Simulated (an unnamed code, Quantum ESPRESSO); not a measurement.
# Charging Co(0001), 4 layers, one monolayer of Cl on fcc sites, part 3 of 7

How does the Fermi level of Co(0001), 4 layers, one monolayer of Cl on fcc sites move as charge is added against a counter-electrode?

Quantum ESPRESSO 7.5; plane-wave DFT, PBE, GBRV ultrasoft pseudopotentials; geometry by the unnamed code with PAW datasets.

So far. Step 3 (Ground state: charge -0.0164 e): Inside the slab this potential holds the local part of the pseudopotentials, which can be repulsive at the nuclei; only its value in the vacuum has a meaning of its own. Step 3 (Ground state: charge -0.0164 e): Gauss's law asks for a slope of 180.95 q/A = -0.544 eV/Å in the gap; the run gives -0.544.

### Step 4. Ground state: charge -0.0082 e

The charge is stepped; where the run before has converged, its density is the start.

q1.in reads:

```
&control
  prefix = 'q1'
  outdir = './out'
  pseudo_dir = './pseudo'
  calculation = 'scf'
  tprnfor = .true.
/
&system
  ibrav = 0
  nat = 5
  ntyp = 2
  ecutwfc = 40
  ecutrho = 200
  occupations = 'smearing'
  smearing = 'mv'
  degauss = 0.02
  assume_isolated = 'esm'
  esm_bc = 'bc3'
  tot_charge = -0.0082
  nspin = 2
  starting_magnetization(1) = 0.28
/
&electrons
  conv_thr = 1e-08
  mixing_beta = 0.4
  electron_maxstep = 120
  mixing_mode = 'local-TF'
  startingpot = 'file'
/
ATOMIC_SPECIES
  Co  58.9332  co_pbe_v1.2.uspp.F.UPF
  Cl  35.4500  cl_pbe_v1.4.uspp.F.UPF
CELL_PARAMETERS angstrom
  2.51000000000061 0.00000000000000 0.00000000000000
  1.25500000000031 2.17372376349947 0.00000000000000
  0.00000000000000 0.00000000000000 24.10683000000000
ATOMIC_POSITIONS crystal
  Co  0.666666666667 0.666666666667 -0.079897732520
  Co  -0.000000000000 -0.000000000000 0.004543481880
  Co  0.666666666667 0.666666666667 0.088555014812
  Co  -0.000000000000 -0.000000000000 0.170317720281
  Cl  0.333333333333 0.333333333333 0.255773200178
K_POINTS automatic
  12 12 1 0 0 0
```

The run is started by

```bash
> cp -r out/q0.save out/q1.save
> OMP_NUM_THREADS=1 mpirun -n 4 pw.x -nk 4 -in q1.in > q1.out
```

Output:

```text
[banner, memory and clock lines left out]
Program PWSCF v.7.5 starts
[...]
Message from routine setup:
[...]
number of electrons       =        75.01
     number of Kohn-Sham states=           45
     kinetic-energy cutoff     =      40.0000  Ry
     charge density cutoff     =     200.0000  Ry
[...]
number of k points=    19  Marzari-Vanderbilt smearing, width (Ry)=  0.0200
[...]
Dense  grid:    42589 G-vectors     FFT dimensions: (  24,  24, 216)
[...]
The initial density is read from file :
[...]
negative rho (up, down):  7.172E-03 7.386E-03
     Starting wfcs are   56 randomized atomic wfcs
[...]
negative rho (up, down):  6.821E-03 7.000E-03
[...]
estimated scf accuracy    <       3.40212047 Ry
     total magnetization       =     2.45 Bohr mag/cell
     absolute magnetization    =     6.92 Bohr mag/cell
[...]
negative rho (up, down):  6.952E-03 7.126E-03
[...]
estimated scf accuracy    <       4.03154006 Ry
     total magnetization       =     4.71 Bohr mag/cell
     absolute magnetization    =     7.13 Bohr mag/cell
[...]
negative rho (up, down):  7.182E-03 7.349E-03
[...]
estimated scf accuracy    <       0.78189120 Ry
     total magnetization       =     2.88 Bohr mag/cell
     absolute magnetization    =     7.18 Bohr mag/cell
[...]
negative rho (up, down):  7.334E-03 7.507E-03
[...]
estimated scf accuracy    <       0.04043962 Ry
     total magnetization       =     3.27 Bohr mag/cell
     absolute magnetization    =     7.27 Bohr mag/cell
[...]
negative rho (up, down):  7.433E-03 7.615E-03
[...]
estimated scf accuracy    <       0.00709572 Ry
     total magnetization       =     3.35 Bohr mag/cell
     absolute magnetization    =     7.28 Bohr mag/cell
[...]
negative rho (up, down):  7.392E-03 7.588E-03
[...]
estimated scf accuracy    <       0.01027185 Ry
     total magnetization       =     3.44 Bohr mag/cell
     absolute magnetization    =     7.31 Bohr mag/cell
[...]
negative rho (up, down):  7.318E-03 7.522E-03
[...]
estimated scf accuracy    <       0.01244539 Ry
     total magnetization       =     3.43 Bohr mag/cell
     absolute magnetization    =     7.32 Bohr mag/cell
[...]
negative rho (up, down):  7.227E-03 7.450E-03
[...]
estimated scf accuracy    <       0.00834968 Ry
     total magnetization       =     3.44 Bohr mag/cell
     absolute magnetization    =     7.32 Bohr mag/cell
[...]
negative rho (up, down):  7.146E-03 7.368E-03
[...]
estimated scf accuracy    <       0.00558132 Ry
     total magnetization       =     3.43 Bohr mag/cell
     absolute magnetization    =     7.33 Bohr mag/cell
[...]
negative rho (up, down):  7.134E-03 7.356E-03
[...]
estimated scf accuracy    <       0.00039182 Ry
     total magnetization       =     3.40 Bohr mag/cell
     absolute magnetization    =     7.33 Bohr mag/cell
[...]
negative rho (up, down):  7.148E-03 7.371E-03
[...]
estimated scf accuracy    <       0.00028715 Ry
     total magnetization       =     3.39 Bohr mag/cell
     absolute magnetization    =     7.32 Bohr mag/cell
[...]
negative rho (up, down):  7.140E-03 7.365E-03
[...]
estimated scf accuracy    <       0.00017827 Ry
     total magnetization       =     3.39 Bohr mag/cell
     absolute magnetization    =     7.33 Bohr mag/cell
[...]
negative rho (up, down):  7.122E-03 7.351E-03
[...]
estimated scf accuracy    <       0.00021267 Ry
     total magnetization       =     3.40 Bohr mag/cell
     absolute magnetization    =     7.33 Bohr mag/cell
[...]
negative rho (up, down):  7.140E-03 7.367E-03
[...]
estimated scf accuracy    <       0.00032033 Ry
     total magnetization       =     3.39 Bohr mag/cell
     absolute magnetization    =     7.33 Bohr mag/cell
[...]
negative rho (up, down):  7.148E-03 7.377E-03
[...]
estimated scf accuracy    <       0.00006394 Ry
     total magnetization       =     3.39 Bohr mag/cell
     absolute magnetization    =     7.33 Bohr mag/cell
[...]
negative rho (up, down):  7.155E-03 7.385E-03
[...]
estimated scf accuracy    <       0.00007957 Ry
     total magnetization       =     3.39 Bohr mag/cell
     absolute magnetization    =     7.33 Bohr mag/cell
[...]
negative rho (up, down):  7.153E-03 7.383E-03
[...]
estimated scf accuracy    <       0.00009718 Ry
     total magnetization       =     3.39 Bohr mag/cell
     absolute magnetization    =     7.33 Bohr mag/cell
[...]
negative rho (up, down):  7.150E-03 7.379E-03
[...]
estimated scf accuracy    <       0.00022804 Ry
     total magnetization       =     3.39 Bohr mag/cell
     absolute magnetization    =     7.33 Bohr mag/cell
[...]
negative rho (up, down):  7.160E-03 7.389E-03
[...]
estimated scf accuracy    <       0.00010954 Ry
     total magnetization       =     3.39 Bohr mag/cell
     absolute magnetization    =     7.33 Bohr mag/cell
[...]
negative rho (up, down):  7.155E-03 7.384E-03
[...]
estimated scf accuracy    <       0.00002568 Ry
     total magnetization       =     3.39 Bohr mag/cell
     absolute magnetization    =     7.33 Bohr mag/cell
[...]
negative rho (up, down):  7.160E-03 7.387E-03
[...]
estimated scf accuracy    <       0.00002204 Ry
     total magnetization       =     3.39 Bohr mag/cell
     absolute magnetization    =     7.33 Bohr mag/cell
[...]
negative rho (up, down):  7.161E-03 7.388E-03
[...]
estimated scf accuracy    <       0.00003396 Ry
     total magnetization       =     3.39 Bohr mag/cell
     absolute magnetization    =     7.33 Bohr mag/cell
[...]
negative rho (up, down):  7.158E-03 7.381E-03
[...]
estimated scf accuracy    <       0.00001395 Ry
     total magnetization       =     3.39 Bohr mag/cell
     absolute magnetization    =     7.33 Bohr mag/cell
[...]
negative rho (up, down):  7.169E-03 7.386E-03
[...]
estimated scf accuracy    <       0.00001068 Ry
     total magnetization       =     3.39 Bohr mag/cell
     absolute magnetization    =     7.33 Bohr mag/cell
[...]
negative rho (up, down):  7.169E-03 7.384E-03
[...]
estimated scf accuracy    <       0.00000194 Ry
     total magnetization       =     3.39 Bohr mag/cell
     absolute magnetization    =     7.33 Bohr mag/cell
[...]
negative rho (up, down):  7.169E-03 7.384E-03
[...]
estimated scf accuracy    <       0.00000040 Ry
     total magnetization       =     3.39 Bohr mag/cell
     absolute magnetization    =     7.33 Bohr mag/cell
[...]
negative rho (up, down):  7.166E-03 7.382E-03
[...]
estimated scf accuracy    <       0.00000015 Ry
     total magnetization       =     3.39 Bohr mag/cell
     absolute magnetization    =     7.33 Bohr mag/cell
[...]
negative rho (up, down):  7.171E-03 7.386E-03
[...]
estimated scf accuracy    <       0.00000024 Ry
     total magnetization       =     3.39 Bohr mag/cell
     absolute magnetization    =     7.33 Bohr mag/cell
[...]
negative rho (up, down):  7.175E-03 7.388E-03
[...]
estimated scf accuracy    <       0.00000005 Ry
     total magnetization       =     3.39 Bohr mag/cell
     absolute magnetization    =     7.33 Bohr mag/cell
[...]
negative rho (up, down):  7.177E-03 7.390E-03
[...]
estimated scf accuracy    <       0.00000003 Ry
     total magnetization       =     3.39 Bohr mag/cell
     absolute magnetization    =     7.33 Bohr mag/cell
[...]
negative rho (up, down):  7.178E-03 7.391E-03
[...]
the Fermi energy is    -2.9922 ev
!    total energy              =   -1227.05163881 Ry
     estimated scf accuracy    <          8.3E-09 Ry
     smearing contrib. (-TS)   =       0.00056199 Ry
     internal energy E=F+TS    =   -1227.05220081 Ry
[...]
one-electron contribution = -123592.84350533 Ry
     hartree contribution      =   61787.71229600 Ry
     xc contribution           =    -140.21613019 Ry
     ewald contribution        =   60718.29513872 Ry
     total magnetization       =     3.39 Bohr mag/cell
     absolute magnetization    =     7.33 Bohr mag/cell
     convergence has been achieved in  31 iterations
     negative rho (up, down):  7.178E-03 7.391E-03
[...]
Total force =     0.038911     Total SCF correction =     0.001010
[...]
```

Read from the output:

- Fermi energy: -2.992 eV
- site moments: 1.878, 1.830, 1.574, -1.613, -0.0852 μB
- vacuum line at the lower end of the cell, over the Fermi level: 5.018 eV
- slope of the potential above: -0.2720 eV/Å
- vacuum line at the upper end of the cell, over the Fermi level: 2.992 eV

The electrode's potential over the Fermi level goes from 1.683 to 2.992 eV, the far face's from 5.027 to 5.018 eV.

### Step 5. Self-consistent run

q2.in is the input of step 4 with these lines changed:

```diff
@@ -1,3 +1,3 @@
 &control
-  prefix = 'q1'
+  prefix = 'q2'
   outdir = './out'
@@ -18,3 +18,3 @@
   esm_bc = 'bc3'
-  tot_charge = -0.0082
+  tot_charge = 0.0
   nspin = 2
```

The run is started by

```bash
> cp -r out/q1.save out/q2.save
> OMP_NUM_THREADS=1 mpirun -n 4 pw.x -nk 4 -in q2.in > q2.out
```

Output:

```text
[banner, memory and clock lines left out]
Program PWSCF v.7.5 starts
[...]
Message from routine setup:
[...]
number of electrons       =        75.00
     number of Kohn-Sham states=           46
     kinetic-energy cutoff     =      40.0000  Ry
     charge density cutoff     =     200.0000  Ry
[...]
number of k points=    19  Marzari-Vanderbilt smearing, width (Ry)=  0.0200
[...]
Dense  grid:    42589 G-vectors     FFT dimensions: (  24,  24, 216)
[...]
The initial density is read from file :
[...]
negative rho (up, down):  7.177E-03 7.390E-03
     Starting wfcs are   56 randomized atomic wfcs
[...]
negative rho (up, down):  6.845E-03 7.025E-03
[...]
estimated scf accuracy    <       3.49419432 Ry
     total magnetization       =     2.44 Bohr mag/cell
     absolute magnetization    =     6.92 Bohr mag/cell
[...]
negative rho (up, down):  6.937E-03 7.112E-03
[...]
estimated scf accuracy    <       4.21385965 Ry
     total magnetization       =     4.73 Bohr mag/cell
     absolute magnetization    =     7.13 Bohr mag/cell
[...]
negative rho (up, down):  7.202E-03 7.369E-03
[...]
estimated scf accuracy    <       0.77028828 Ry
     total magnetization       =     2.88 Bohr mag/cell
     absolute magnetization    =     7.19 Bohr mag/cell
[...]
negative rho (up, down):  7.349E-03 7.523E-03
[...]
estimated scf accuracy    <       0.05249397 Ry
     total magnetization       =     3.26 Bohr mag/cell
     absolute magnetization    =     7.27 Bohr mag/cell
[...]
negative rho (up, down):  7.441E-03 7.623E-03
[...]
estimated scf accuracy    <       0.00761827 Ry
     total magnetization       =     3.34 Bohr mag/cell
     absolute magnetization    =     7.28 Bohr mag/cell
[...]
negative rho (up, down):  7.401E-03 7.594E-03
[...]
estimated scf accuracy    <       0.00751582 Ry
     total magnetization       =     3.43 Bohr mag/cell
     absolute magnetization    =     7.31 Bohr mag/cell
[...]
negative rho (up, down):  7.317E-03 7.520E-03
[...]
estimated scf accuracy    <       0.01345333 Ry
     total magnetization       =     3.43 Bohr mag/cell
     absolute magnetization    =     7.32 Bohr mag/cell
[...]
negative rho (up, down):  7.236E-03 7.461E-03
[...]
estimated scf accuracy    <       0.00931481 Ry
     total magnetization       =     3.44 Bohr mag/cell
     absolute magnetization    =     7.33 Bohr mag/cell
[...]
negative rho (up, down):  7.147E-03 7.371E-03
[...]
estimated scf accuracy    <       0.00558105 Ry
     total magnetization       =     3.43 Bohr mag/cell
     absolute magnetization    =     7.33 Bohr mag/cell
[...]
negative rho (up, down):  7.165E-03 7.389E-03
[...]
estimated scf accuracy    <       0.00024637 Ry
     total magnetization       =     3.40 Bohr mag/cell
     absolute magnetization    =     7.32 Bohr mag/cell
[...]
negative rho (up, down):  7.158E-03 7.382E-03
[...]
estimated scf accuracy    <       0.00016011 Ry
     total magnetization       =     3.39 Bohr mag/cell
     absolute magnetization    =     7.33 Bohr mag/cell
[...]
negative rho (up, down):  7.130E-03 7.356E-03
[...]
estimated scf accuracy    <       0.00013869 Ry
     total magnetization       =     3.39 Bohr mag/cell
     absolute magnetization    =     7.33 Bohr mag/cell
[...]
negative rho (up, down):  7.137E-03 7.363E-03
[...]
estimated scf accuracy    <       0.00007222 Ry
     total magnetization       =     3.39 Bohr mag/cell
     absolute magnetization    =     7.33 Bohr mag/cell
[...]
negative rho (up, down):  7.180E-03 7.406E-03
[...]
estimated scf accuracy    <       0.00026472 Ry
     total magnetization       =     3.38 Bohr mag/cell
     absolute magnetization    =     7.33 Bohr mag/cell
[...]
negative rho (up, down):  7.167E-03 7.394E-03
[...]
estimated scf accuracy    <       0.00002553 Ry
     total magnetization       =     3.39 Bohr mag/cell
     absolute magnetization    =     7.33 Bohr mag/cell
[...]
negative rho (up, down):  7.169E-03 7.395E-03
[...]
estimated scf accuracy    <       0.00007572 Ry
     total magnetization       =     3.39 Bohr mag/cell
     absolute magnetization    =     7.33 Bohr mag/cell
[...]
negative rho (up, down):  7.159E-03 7.385E-03
[...]
estimated scf accuracy    <       0.00007337 Ry
     total magnetization       =     3.39 Bohr mag/cell
     absolute magnetization    =     7.33 Bohr mag/cell
[...]
negative rho (up, down):  7.159E-03 7.384E-03
[...]
estimated scf accuracy    <       0.00000506 Ry
     total magnetization       =     3.39 Bohr mag/cell
     absolute magnetization    =     7.33 Bohr mag/cell
[...]
negative rho (up, down):  7.163E-03 7.383E-03
[...]
estimated scf accuracy    <       0.00000835 Ry
     total magnetization       =     3.39 Bohr mag/cell
     absolute magnetization    =     7.33 Bohr mag/cell
[...]
negative rho (up, down):  7.164E-03 7.383E-03
[...]
estimated scf accuracy    <       0.00000557 Ry
     total magnetization       =     3.39 Bohr mag/cell
     absolute magnetization    =     7.33 Bohr mag/cell
[...]
negative rho (up, down):  7.180E-03 7.393E-03
[...]
estimated scf accuracy    <       0.00000331 Ry
     total magnetization       =     3.39 Bohr mag/cell
     absolute magnetization    =     7.33 Bohr mag/cell
[...]
negative rho (up, down):  7.171E-03 7.387E-03
[...]
estimated scf accuracy    <       0.00000801 Ry
     total magnetization       =     3.39 Bohr mag/cell
     absolute magnetization    =     7.33 Bohr mag/cell
[...]
negative rho (up, down):  7.176E-03 7.390E-03
[...]
estimated scf accuracy    <       0.00000287 Ry
     total magnetization       =     3.39 Bohr mag/cell
     absolute magnetization    =     7.33 Bohr mag/cell
[...]
negative rho (up, down):  7.176E-03 7.390E-03
[...]
estimated scf accuracy    <       0.00000006 Ry
     total magnetization       =     3.39 Bohr mag/cell
     absolute magnetization    =     7.33 Bohr mag/cell
[...]
negative rho (up, down):  7.177E-03 7.391E-03
[...]
estimated scf accuracy    <       0.00000006 Ry
     total magnetization       =     3.39 Bohr mag/cell
     absolute magnetization    =     7.33 Bohr mag/cell
[...]
negative rho (up, down):  7.181E-03 7.394E-03
[...]
estimated scf accuracy    <       0.00000010 Ry
     total magnetization       =     3.39 Bohr mag/cell
     absolute magnetization    =     7.33 Bohr mag/cell
[...]
negative rho (up, down):  7.178E-03 7.392E-03
[...]
estimated scf accuracy    <       0.00000004 Ry
     total magnetization       =     3.39 Bohr mag/cell
     absolute magnetization    =     7.33 Bohr mag/cell
[...]
negative rho (up, down):  7.179E-03 7.393E-03
[...]
estimated scf accuracy    <       0.00000004 Ry
     total magnetization       =     3.39 Bohr mag/cell
     absolute magnetization    =     7.33 Bohr mag/cell
[...]
negative rho (up, down):  7.181E-03 7.394E-03
[...]
estimated scf accuracy    <       0.00000004 Ry
     total magnetization       =     3.39 Bohr mag/cell
     absolute magnetization    =     7.33 Bohr mag/cell
[...]
negative rho (up, down):  7.179E-03 7.393E-03
[...]
estimated scf accuracy    <       0.00000004 Ry
     total magnetization       =     3.39 Bohr mag/cell
     absolute magnetization    =     7.33 Bohr mag/cell
[...]
negative rho (up, down):  7.179E-03 7.392E-03
[...]
estimated scf accuracy    <       0.00000003 Ry
     total magnetization       =     3.39 Bohr mag/cell
     absolute magnetization    =     7.33 Bohr mag/cell
[...]
negative rho (up, down):  7.180E-03 7.393E-03
[...]
estimated scf accuracy    <       0.00000005 Ry
     total magnetization       =     3.39 Bohr mag/cell
     absolute magnetization    =     7.33 Bohr mag/cell
[...]
negative rho (up, down):  7.179E-03 7.393E-03
[...]
estimated scf accuracy    <       0.00000004 Ry
     total magnetization       =     3.39 Bohr mag/cell
     absolute magnetization    =     7.33 Bohr mag/cell
[...]
negative rho (up, down):  7.179E-03 7.392E-03
[...]
estimated scf accuracy    <       0.00000002 Ry
     total magnetization       =     3.39 Bohr mag/cell
     absolute magnetization    =     7.33 Bohr mag/cell
[...]
negative rho (up, down):  7.182E-03 7.395E-03
[...]
the Fermi energy is    -4.3106 ev
!    total energy              =   -1227.04942585 Ry
     estimated scf accuracy    <          3.7E-09 Ry
     smearing contrib. (-TS)   =       0.00058811 Ry
     internal energy E=F+TS    =   -1227.05001395 Ry
[...]
one-electron contribution = -123585.60724831 Ry
     hartree contribution      =   61780.47237798 Ry
     xc contribution           =    -140.21028234 Ry
     ewald contribution        =   60718.29513872 Ry
     total magnetization       =     3.39 Bohr mag/cell
     absolute magnetization    =     7.33 Bohr mag/cell
     convergence has been achieved in  35 iterations
     negative rho (up, down):  7.182E-03 7.395E-03
[...]
Total force =     0.039119     Total SCF correction =     0.000641
[...]
```

Read from the output:

* Fermi energy: -4.311 eV
* site moments: 1.878, 1.830, 1.575, -1.614, -0.0854 μB
* vacuum line at the lower end of the cell, over the Fermi level: 5.026 eV
* slope of the potential above: 1.02e-4 eV/Å
* vacuum line at the upper end of the cell, over the Fermi level: 4.311 eV

The run needed 35 iterations to bring the estimated error under 1e-08 Ry. The cell keeps a moment of 3.4 μB; the absolute moment is much larger, so some atoms point against the others, which may be a metastable state.

The electrode's potential over the Fermi level goes from 2.992 to 4.311 eV, the far face's from 5.018 to 5.026 eV.

(Continued in part 4 of 7.)

[Logs are printed without paths, hosts, clocks, repeated set-up lines and the standing remarks that a program may print on its own settings, such as how far it seeks lower states.]

[Hosts, paths, dates, database ids (printed as entryN), source tags and the programs' standing remarks are cut or masked in the printed files.]

[Maps of the electrostatic potential energy from the unnamed code leave out the sawtooth potential of an applied field or a dipole correction, so their vacuum need not be flat; planar profiles and work functions include it.]
